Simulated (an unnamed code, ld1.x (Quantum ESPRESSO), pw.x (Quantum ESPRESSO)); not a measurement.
**pw.x on fcc Si: one setting changed**

Potential: ultrasoft, ld1.x (Quantum ESPRESSO) 7.5, PBEsol; core [Ne], reference 3s1.5 3p2.5; waves: 3s (bound): rcut 2.00, rcutus 2.15 bohr; 3s channel at 4.55 Ry: rcut 2.00, rcutus 2.15 bohr; 3p (bound): rcut 1.70, rcutus 2.20 bohr; 3p channel at 1.6 Ry: rcut 1.70, rcutus 2.20 bohr; 3d channel at 0.25 Ry: rcut 1.55, rcutus 2.10 bohr; 3d channel at 2.6 Ry: rcut 1.55, rcutus 2.10 bohr; local part: all-electron potential smoothed inside 2.10 bohr (lloc = -1); core correction: a·sin(br)/r model core, default radius (core density twice the valence density); augmentation: PSQ, radius 1.40 bohr.

The reference run (k-mesh 15³, cutoffs 40/400 Ry, Fermi–Dirac 0.01 Ry, mixing_beta 0.4, conv_thr 1e-9, no spin) gives 0.63 GPa at 14.001 Å³/atom, where all-electron LAPW gives 0.43 GPa. This run, with its own iteration cap, changes smearing to gauss.

```
&control
  calculation='scf', prefix='x', pseudo_dir='./', outdir='./tmp', tstress=.true., disk_io='none'
/
&system
  ibrav=0, nat=1, ntyp=1, ecutwfc=40, ecutrho=400, nbnd=9,
  occupations='smearing', smearing='gauss', degauss=0.01
/
&electrons
  conv_thr=1e-09, mixing_beta=0.4, electron_maxstep=60
/
ATOMIC_SPECIES
Si 1.0 Si.UPF
CELL_PARAMETERS angstrom
  0.00000000 1.91297673 1.91297673
  1.91297673 0.00000000 1.91297673
  1.91297673 1.91297673 0.00000000
ATOMIC_POSITIONS crystal
Si 0.0000 0.0000 0.0000
K_POINTS automatic
15 15 15 0 0 0
```

```bash
pw.x < Si.scf.in > Si.scf.out
```

Q: How does the run end?

A: It converges in 6 iterations; the free energy moves by +12.0 meV/atom and the pressure by -0.15 GPa. Gaussian smearing of the same width is narrower in effect than Fermi–Dirac, so its quadratic term in F is smaller.

```
Message from routine setup:
     using ibrav=0 with symmetry is DISCOURAGED, use correct ibrav instead
     lattice parameter (alat)  =       5.1124  a.u.
     unit-cell volume          =      94.4834 (a.u.)^3
     number of electrons       =         4.00
     number of Kohn-Sham states=            9
     kinetic-energy cutoff     =      40.0000  Ry
     charge density cutoff     =     400.0000  Ry
     scf convergence threshold =      1.0E-09
     Exchange-correlation= PBESOL
     number of k points=   120  Gaussian smearing, width (Ry)=  0.0100
     iteration #  1     ecut=    40.00 Ry     beta= 0.40
     total energy              =      -9.50248501 Ry
     estimated scf accuracy    <       0.00185243 Ry
     iteration #  2     ecut=    40.00 Ry     beta= 0.40
     total energy              =      -9.50232696 Ry
     estimated scf accuracy    <       0.00059151 Ry
     iteration #  3     ecut=    40.00 Ry     beta= 0.40
     total energy              =      -9.50234673 Ry
     estimated scf accuracy    <       0.00000200 Ry
     iteration #  4     ecut=    40.00 Ry     beta= 0.40
     total energy              =      -9.50234697 Ry
     estimated scf accuracy    <       0.00000001 Ry
     iteration #  5     ecut=    40.00 Ry     beta= 0.40
     total energy              =      -9.50234697 Ry
     estimated scf accuracy    <          2.4E-09 Ry
     iteration #  6     ecut=    40.00 Ry     beta= 0.40
     the Fermi energy is    11.0744 ev
!    total energy              =      -9.50234697 Ry
     estimated scf accuracy    <          4.4E-11 Ry
     smearing contrib. (-TS)   =      -0.00036644 Ry
     The total energy is F=E-TS. E is the sum of the following terms:
     one-electron contribution =       4.89908804 Ry
     hartree contribution      =       0.02677908 Ry
     xc contribution           =      -4.28154745 Ry
     ewald contribution        =     -10.14630021 Ry
     convergence has been achieved in   6 iterations
          total   stress  (Ry/bohr**3)                   (kbar)     P=        4.76
     Message from routine punch:
     Nothing written, as per user request (disk_io='none')
```

The run took about 8 s on one core of a shared host (Neoverse-V1, 32 threads, 247 GiB, load 16).
